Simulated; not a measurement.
GaAgSe2, relaxation

The input file (plane waves):

```yaml
crystal:
  lattice:
    - [0.0, 5.708796, 0.0]
    - [5.708796, 0.0, 0.0]
    - [2.854398, 2.854398, -5.601003]
  atoms:
    - { symbol: Ag, position: [0.0, 0.0, 0.0] }
    - { symbol: Ag, position: [0.75, 0.25, 0.5] }
    - { symbol: Ga, position: [0.5, 0.5, 0.0] }
    - { symbol: Ga, position: [0.25, 0.75, 0.5] }
    - { symbol: Se, position: [0.375, 0.37562, 0.75] }
    - { symbol: Se, position: [0.62438, 0.125, 0.25] }
    - { symbol: Se, position: [0.875, 0.87438, 0.75] }
    - { symbol: Se, position: [0.12562, 0.625, 0.25] }
  symmetry: { tolerance: 0.0003 }
kpoints:
  mp_grid: { grid: [6, 6, 6], shift: [0, 0, 0] }
magnetization:
  spin_polarized: false
scf:
  occupations: { method: methfessel_paxton, width: 0.0151 }
  lower_state_search: "off"
hamiltonian:
  pseudopotentials: { kind: paw }
  xc: pbe
basis:
  ecutwfc: 420
  fft_grid_basis: typed
relax:
  max_steps: 40
output:
  forces: true
  stress: true
  eigenvalues: true
  bader: true
  populations: true
  elf: true
  write_potential: true
  volumetric_format: npy
  dos:
    e_range: [-12, 8]
    de: 0.05
    projected: { site_lists: { Ag: [Ag], Ga: [Ga], Se: [Se] } }
  write_density: true
checkpoint:
  read: saved_state
```

Run with:

```bash
dft run input.yaml --threads 2 --pin off --max-ram 3584MiB --backend cpu --events-out ev --progress --plain --runs-dir out
```

Origin of the cell: a known structure type with other elements, at an estimated volume, so it need not be a known compound.

The saved state is a converged single point of the same cell.

Output (shortened):

```
SCF iter   1: F=—  HF=-44626.120688 eV  Δρ=5.15e-4  dr2=4.73e-4
SCF iter   2: F=—  HF=-44626.121390 eV  S|Δr|=    0.00e0  Δρ=3.11e-4  dr2=1.30e-4
SCF iter   3: F=—  HF=-44626.121784 eV  S|Δr|=    0.00e0  Δρ=1.20e-4  dr2=2.82e-5
SCF iter   4: F=—  HF=-44626.121841 eV  S|Δr|=    0.00e0  Δρ=3.23e-5  dr2=2.44e-6
SCF iter   5: F=—  HF=-44626.121846 eV  S|Δr|=    0.00e0  Δρ=1.93e-5  dr2=6.50e-7
SCF iter   6: F=-44626.121846 eV  HF=-44626.121846 eV  S|Δr|=    0.00e0  Δρ=5.86e-6  dr2=7.57e-8
relax step   1: F+E_penalty+E_count = -44626.121846 eV  Δ(F+E_penalty+E_count) = +0.000e0 eV  max|allowed force component| = 1.494e0 eV/Å  Δτ_max = 0.0000 Å  (6 SCF iters, accepted)
relax step   2: F+E_penalty+E_count = -44626.527678 eV  Δ(F+E_penalty+E_count) = -4.058e-1 eV  max|allowed force component| = 7.731e-2 eV/Å  Δτ_max = 0.1291 Å  (6 SCF iters, dr2 threshold 1.00e-4 eV, accepted)
relax step   3: F+E_penalty+E_count = -44626.528769 eV  Δ(F+E_penalty+E_count) = -1.091e-3 eV  max|allowed force component| = 1.050e-4 eV/Å  Δτ_max = 0.0071 Å  (5 SCF iters, dr2 threshold 3.74e-7 eV, accepted)
relax step   4: F+E_penalty+E_count = -44626.528770 eV  Δ(F+E_penalty+E_count) = -2.641e-7 eV  max|allowed force component| = 8.063e-5 eV/Å  Δτ_max = 0.0000 Å  (2 SCF iters, accepted)
SCF 4 converged in 2 iterations: F = -44626.528770 eV  dr2 = 6.15e-8
SCF converged after 2 iterations
Stability not checked: this state was not tested for a lower state beside it, because cold or Methfessel-Paxton smearing, or corrected tetrahedra, fill the levels in a way that the test cannot read (fill_not_monotonic; […]
Free energy (F): -44626.528770 eV
Harris-Foulkes:  -44626.528770 eV  (|F-HF|=5.04e-8)
Internal energy: -44626.528770 eV  (E = F + TS)
E sigma→0 (E₀):  -44626.528770 eV
Fermi energy:    9.426876 eV
--- Per-component energies (eV) ---
  E_band       = -2316.247786
  E_kinetic    = 1769.636327
  E_local      = -20015.246971  (includes V_loc(G=0)·N_el)
  E_nonlocal   = -1368.697364
  E_hartree    = 9527.936671
  E_xc         = -927.082562
  E_vxc        = -981.805221  (∫ρ·V_xc dr)
  E_paw        = -19431.391734  (= ΣΔE_a)
  E_vpaw       = -776.002703  (= ΣTr[D̂ρ^β])
  E_aug_tail   = -0.001924  (compensation charges beyond the density's cutoff)
  E_ewald      = -14181.681212
  E_smearing   = 0.000000  (= −TS)
  Σ components = -44626.528770   (vs F -44626.528770, Δ=0.00e0)
--- Forces (eV/Å), atoms counted from 1 ---
  atom   1  Ag    -0.000000    -0.000000     0.000000
  atom   2  Ag    -0.000000     0.000000     0.000000
  atom   3  Ga    -0.000000    -0.000000     0.000000
  atom   4  Ga    -0.000000     0.000000     0.000000
  atom   5  Se    -0.000081     0.000000    -0.000000
  atom   6  Se     0.000000     0.000081     0.000000
  atom   7  Se     0.000081     0.000000     0.000000
  atom   8  Se     0.000000    -0.000081     0.000000
  max |Σ_I F_I| component: 1.28e-17 eV/Å
--- Stress (GPa, compression-positive) ---
        8.737267       0.000000      -0.000000
        0.000000       8.737267      -0.000000
        0.000000      -0.000000       7.355470
  P = ⅓ Tr σ = 8.2767 GPa (82.767 kbar)
--- Relaxed structure (4 steps of the walk, 4 accepted, 0 SCFs on fresh bases) ---
  F+E_penalty+E_count = -44626.528770 eV   max|allowed force component| = 8.063e-5 eV/Å
  atoms:
    - { symbol: Ag, position: [5.697e-19, -6.077e-19, 0.0] }
    - { symbol: Ag, position: [0.75, 0.25, 0.5] }
    - { symbol: Ga, position: [0.5, 0.5, 0.0] }
    - { symbol: Ga, position: [0.25, 0.75, 0.5] }
    - { symbol: Se, position: [0.375000, 0.399466, 0.750000] }
    - { symbol: Se, position: [0.600534, 0.125, 0.25] }
    - { symbol: Se, position: [0.875, 0.850534, 0.750000] }
    - { symbol: Se, position: [0.149466, 0.625, 0.25] }
--- Löwdin populations: 8 sites ---
  site symbol       q [e]
     0     Ag     18.4345
     1     Ag     18.4345
     2     Ga     12.8129
     3     Ga     12.8129
     4     Se     16.2641
     5     Se     16.2641
     6     Se     16.2641
     7     Se     16.2641
  spilling = 0.003506 (of n_electrons = 128.000000)
--- Bader charges: 8 sites ---
  site symbol  charge [e]  shift [e]
     0     Ag      0.2415     0.0040
     1     Ag      0.2415     0.0040
     2     Ga      1.0065     0.0028
     3     Ga      1.0065     0.0028
     4     Se     -0.6240     0.0006
     5     Se     -0.6240     0.0006
     6     Se     -0.6240     0.0006
     7     Se     -0.6240     0.0006
  estimated error of the sums over rays = 5.3e-4 e
```

Before:

Space group I-42d (No. 122); the run's cell has a = 5.709 Å, b = 5.709 Å, c = 6.904 Å, α = 65.58°, β = 65.58°, γ = 90.00°. Shortest distances: Ga–Se 2.45 Å, Ag–Se 2.46 Å.

The relaxed structure.

Space group I-42d (No. 122); the run's cell has a = 5.709 Å, b = 5.709 Å, c = 6.904 Å, α = 65.58°, β = 65.58°, γ = 90.00°. Shortest distances: Ga–Se 2.38 Å, Ag–Se 2.54 Å.

```yaml
Free_energy_lowered_by: 50.9 meV/atom
Final_pressure: 8.28 GPa
Relaxation_steps_listed: 4
Gap_on_the_mesh: 0.54 eV
```

Caveats: the SCF threshold is looser than advised for a stress; the relaxation held the start's symmetry, so the end may be a saddle point.

Time: 110 s on 2 threads of Arm Neoverse V2, with other jobs on the host, peak memory 0.68 GiB, from a saved density.
